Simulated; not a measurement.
Ti₅Si₃: Electric field gradients

The cell is a COD entry whose atoms were relaxed with PBE, the cell held.

```cif
data_Ti5Si3
_symmetry_space_group_name_H-M 'P6_3/mcm'
_symmetry_Int_Tables_number 193
_cell_length_a 7.4650
_cell_length_b 7.4650
_cell_length_c 5.1620
_cell_angle_alpha 90.000
_cell_angle_beta 90.000
_cell_angle_gamma 120.000
loop_
_atom_site_label
_atom_site_type_symbol
_atom_site_symmetry_multiplicity
_atom_site_Wyckoff_symbol
_atom_site_fract_x
_atom_site_fract_y
_atom_site_fract_z
Ti1 Ti 4 d 0.3333 0.6667 0.0000
Ti5 Ti 6 g 0.2507 0.0000 0.2500
Si Si 6 g 0.6083 0.0000 0.2500
```

One atom of each set is listed.

Computed with an electronic-structure code: DFT, r2SCAN, plane waves and PAW, scalar-relativistic, 500 eV cutoff, Γ-centred 6×6×7 k-points, Fermi–Dirac smearing 0.05 eV.

V_zz is the principal component of the electric field gradient with the largest magnitude, η = (V_xx − V_yy)/V_zz and C_Q = eQV_zz/h.

47Ti: I = 5/2, Q = 302.0 mb. Nuclear quadrupole moments: year-2017 set (Pyykkö).

```csv
site,atoms,first shell,V_zz (10²¹ V/m²),η,C_Q (MHz)
Ti1,4,"8 Ti at 2.58–3.13 Å, 6 Si at 2.64 Å",-1.07,0.00,-7.80
Ti5,6,"5 Si at 2.57–2.79 Å, 10 Ti at 3.13–3.24 Å",-3.76,0.17,-27.5
Si,6,"9 Ti at 2.57–2.79 Å, 2 Si at 3.05 Å",3.27,0.62,–
```

An axis of threefold or higher order runs through Ti1, so V_zz lies along it and η is zero.

Si has no stable isotope with a ground-state quadrupole moment in the table, so no C_Q is given.

With no gap above 0.1 eV, as in a metal, the gradients converge slowly in k; expect changes of a tenth or more on a denser mesh.

The run took 10 s of wall time (37 s of CPU time) and 1.9 GiB at its peak, on 4 threads of AMD EPYC 9R45 (Zen 5) (x86_64; 16 cores open to the job, memory cap 8.0 GiB, no GPU), a shared host with a load of 0.2 a core.
